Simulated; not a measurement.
**Trial structures of GaSe₅: starts and ends**

Level of theory: DFT PBE, scalar-relativistic, plane waves, PAW. Settings: cutoff 420 eV, Γ-centred meshes spaced at most about 0.3 Å⁻¹, and about 0.25 Å⁻¹ or finer for metals (2π included), Gaussian smearing. No spin polarisation in the final relaxations.

Each guess was relaxed in cell and atoms at zero pressure, within the symmetry of its start. All energies are static (0 K, no zero-point motion). Coordination counts Se atoms around Ga (those within 1.25 times the shortest such distance or 1.15 times the sum of covalent radii, 1.27 where that leaves under three; the shortest distance is added where it exceeds 1.18 times the sum of covalent radii).

```tsv
guess	made from	start group	V start (Å³/atom)	end group	V end (Å³/atom)	coordination at the end	gap on mesh (eV)	E over the lowest end (meV/atom)
1	random cell	P6/mmm	32.5	P6/mmm	41.2	Ga 2	0	356
2	HoCu5 type	F-43m	26.0	F-43m	22.6	Ga 16 from 3.4 Å	0	403
3	Hf5Sc type	P-62m	30.7	P-62m	22.2	Ga 6	0	65
4	ScNi5 type	P6/mmm	29.0	?	?	?	?	?
5	Mg5Cd type	P-6m2	33.4	P-6m2	22.5	Ga 6	0	0
```

Guess 4 as it starts:

```xyz
6
Lattice="6.2267 0.0000 0.0000 -3.1134 5.3925 0.0000 0.0000 0.0000 5.1886" Properties=species:S:1:pos:R:3 pbc="T T T"
Ga    0.0000    0.0000    0.0000
Se    1.5567    2.6963    2.5943
Se    3.1134    1.7975    0.0000
Se   -1.5567    2.6963    2.5943
Se    0.0000    3.5950    0.0000
Se    3.1134    0.0000    2.5943
```

**Question.** Predict the end of this guess and its energy over the lowest end.

**Answer.** It ends in space group P6/mmm (No. 191), with a = 7.145 Å, c = 3.646 Å, 26.9 Å³/atom and no gap. It lies 180 meV/atom over the lowest end, above guess 3 and below guess 1. Counting Se atoms around Ga, this end has Ga 18 from 4.0 Å and the lowest (guess 5) has Ga 6.

Space group P6/mmm (No. 191). a = 7.145 Å, b = 7.145 Å, c = 3.646 Å, α = 90.00°, β = 90.00°, γ = 120.00°
```json
{"atom": "Ga", "site": "1a", "symmetry": "6/mmm", "x": "0.0000", "y": "0.0000", "z": "0.0000"}
{"atom": "Se", "site": "3g", "symmetry": "mmm", "x": "0.5000", "y": "0.5000", "z": "0.5000"}
{"atom": "Se", "site": "2c", "symmetry": "-6m2", "x": "0.6667", "y": "0.3333", "z": "0.0000"}
```

Energies over the elements count from the elements' standard structures at the same level, with no fitted energy shifts.

**Question.** Is the lowest end bound against the elements?

**Answer.** No: its formation energy is +0.14 eV/atom. A positive value: parting into the elements would lower its energy.

No dispersion correction is applied, so the spacing and binding between layers, chains or molecules are poorly described (P-6m2, P6/mmm at 41.2 Å³/atom), and this can change margins and order among such cells. In P-6m2, P-62m, P6/mmm at 26.9 Å³/atom, P6/mmm at 41.2 Å³/atom, F-43m an odd number of electrons in the primitive cell allows no gap without spin; a larger cell or a magnetic state could open one. A magnetic state wasn't ruled out in cells without spin, among them P-6m2, P-62m, P6/mmm at 41.2 Å³/atom, F-43m. The reference form of Se is held partly by dispersion forces, which this level lacks. Cells relaxed within their symmetry can be saddle points. A lower structure may well exist outside this small set. Some structure types and database cells were kept out of the candidates from the start, so a known form may be missing.

The two ends with six-coordinate Ga are the lowest, while the predicted P6/mmm cell keeps Se no closer than 4.0 Å, too far for ordinary Ga–Se bonding. It therefore forgoes much of the polar covalent bonding that stabilises gallium selenides. Density is not the deciding factor: F-43m is almost as compact as the lowest end, yet is the highest in energy. Nor does Ga coordination alone fix the order, since the two-coordinate end lies above the predicted cell; differences in Se–Se bonding probably contribute.

The starts borrowed from intermetallic types suit close packing better than the directional bonds of selenium, which favours two-coordinate chains and rings, or of gallium, which is typically tetrahedral in its selenides. The positive formation energy thus probably reflects unsuitable frameworks rather than a weak Ga–Se affinity, as Ga₂Se₃ is a well-known stable compound. For GaSe₅, the more demanding test would be against Ga₂Se₃ plus selenium, not the elements.

Timing: 5 of the runs behind this (PBE cell relaxation; inputs of 6 atoms) took 52 s to 3.7 min of wall time each (median 93 s), on one thread of Arm Neoverse V2. Launch command: `dft run input.yaml --threads 1 --pin off --max-ram 2560MiB --backend cpu --events-out ev --progress --plain --runs-dir out`. The hosts were shared with other jobs. The program was a development build.
